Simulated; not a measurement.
The calculation used DFT PBE, scalar-relativistic, plane waves, PAW. All cells share a 420 eV cutoff and Γ-centred k meshes spaced at most about 0.3 Å⁻¹ (about 0.25 or finer for metals, 2π included). No spin polarisation.

These are static total energies at zero pressure.

Compare these two cells of Sb2O, each relaxed at this level.

A.

```yaml
crystal:
  lattice:
    - [4.19423, 0.00000, 0.00000]
    - [-2.09712, 3.63231, 0.00000]
    - [0.00000, 0.00000, 8.59195]
  atoms:
    - { symbol: Sb, position: [0.33333, 0.66667, 0.40929] }
    - { symbol: Sb, position: [0.66667, 0.33333, 0.90929] }
    - { symbol: Sb, position: [0.33333, 0.66667, 0.09071] }
    - { symbol: Sb, position: [0.66667, 0.33333, 0.59071] }
    - { symbol: O, position: [0.00000, 0.00000, 0.25000] }
    - { symbol: O, position: [0.00000, 0.00000, 0.75000] }
```

B.

```yaml
crystal:
  lattice:
    - [4.45822, 0.00000, 0.00000]
    - [0.00000, 4.45822, 0.00000]
    - [0.00000, 0.00000, 3.05127]
  atoms:
    - { symbol: Sb, position: [0.50000, 0.00000, 0.00000] }
    - { symbol: Sb, position: [0.00000, 0.50000, 0.00000] }
    - { symbol: O, position: [0.00000, 0.00000, 0.50000] }
```

Problem. Which would you expect to be lower, and how large is the difference?

Solution. B is lower, by 105 meV/atom. A has space group P6_3/mmc (No. 194), 21.8 Å³/atom and no gap on its mesh; B has space group P4/mmm (No. 123), 20.2 Å³/atom and no gap. Counting O atoms around Sb (those within 1.25 times the shortest such distance or 1.15 times the sum of covalent radii, 1.27 where that leaves under three; the shortest distance is added where it exceeds 1.18 times the sum of covalent radii), A has Sb 3 from 2.8 Å and B has Sb 4 from 2.7 Å. A and B both hold Sb–Sb bonds in all directions. The denser one is the lower, and pressure would at first widen the difference. Even the lower one lies +0.05 eV/atom against the reference forms of the elements (uncorrected), a margin that errors in the energy of the gaseous reference can exceed. Both come from invented guesses. The lowest form computed isn't among them: it has space group P4_2/mnm (No. 136), 22.4 Å³/atom and lies 261 meV/atom below the best shown.

Spin–orbit coupling, which can matter for Sb, is left out. Cells relaxed within their symmetry can be saddle points. Some candidate types were left out of the draw beforehand, so a known form may be missing.
